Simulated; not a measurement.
Calculated field gradients at the nuclei for ZrMo2O8

The cell is a COD entry whose atoms were relaxed with PBE, the cell held.

Space group C2/c (No. 15); a = 11.4330, b = 7.9350, c = 7.4600 Å, β = 122.32°.

| site | Wyckoff | site symmetry | x | y | z |
| --- | --- | --- | --- | --- | --- |
| Zr | 4e | 2 | 0.5000 | 0.4797 | 0.7500 |
| Mo | 8f | 1 | 0.7161 | 0.7795 | 0.7574 |
| O7 | 8f | 1 | 0.6297 | 0.9635 | 0.6634 |
| O11 | 8f | 1 | 0.6533 | 0.6646 | 0.9388 |
| O15 | 8f | 1 | 0.3532 | 0.2958 | 0.7109 |
| O19 | 8f | 1 | 0.5930 | 0.6134 | 0.5798 |

One atom of each set is listed; the run and its k-mesh use a cell of 22 atoms with edges of 6.96, 6.96, 7.46 Å.

Level of theory: DFT, r2SCAN, plane waves and PAW, scalar-relativistic, 500 eV cutoff, Γ-centred 4×4×4 k-points, Fermi–Dirac smearing 0.02 eV.

C_Q = eQV_zz/h, which is 24.18 MHz for Q = 1 b and V_zz = 10²¹ V/m²; η = (V_xx − V_yy)/V_zz.

⁹¹Zr: I = 5/2, Q = -176.0 mb; Mo-95: I = 5/2, Q = -22.00 mb; 17O: I = 5/2, Q = -25.58 mb. Quadrupole moments are those of Pyykkö's year-2017 table.

```csv
site,atoms,first shell,V_zz (10²¹ V/m²),η,C_Q (MHz)
Zr,2,8 O at 2.12–2.30 Å,3.97,0.30,-16.9
Mo,4,5 O at 1.69–2.05 Å,-14.06,0.72,7.48
O7,4,1 Mo at 1.69 Å,1.68,0.80,-1.04
O11,4,"2 Mo at 1.99–2.05 Å, 1 Zr at 2.14 Å",-3.47,0.96,2.14
O15,4,"1 Mo at 1.78 Å, 1 Zr at 2.12 Å, angle 137°",-4.21,0.20,2.60
O19,4,"1 Mo at 1.87 Å, 2 Zr at 2.22–2.30 Å",4.61,0.91,-2.85
```

The largest force is 0.6 eV/Å, so the atoms aren't at the calculated equilibrium and relaxing them would move these values. Without spin–orbit coupling (the program notes it for Mo and Zr) the gradients can shift by some per cent, and by up to a factor of two, as the program warns. Where η is near 1 the sign of V_zz means little.

The run behind this (22 atoms in its input) needed 4.5 min (wall time) on one thread of Arm Neoverse N1. The command was `dft run input.yaml --threads 1 --pin off --max-ram 3072MiB --backend cpu --events-out ev --progress --plain --runs-dir out`. The host was shared, so the time is rough. The program was a development build.
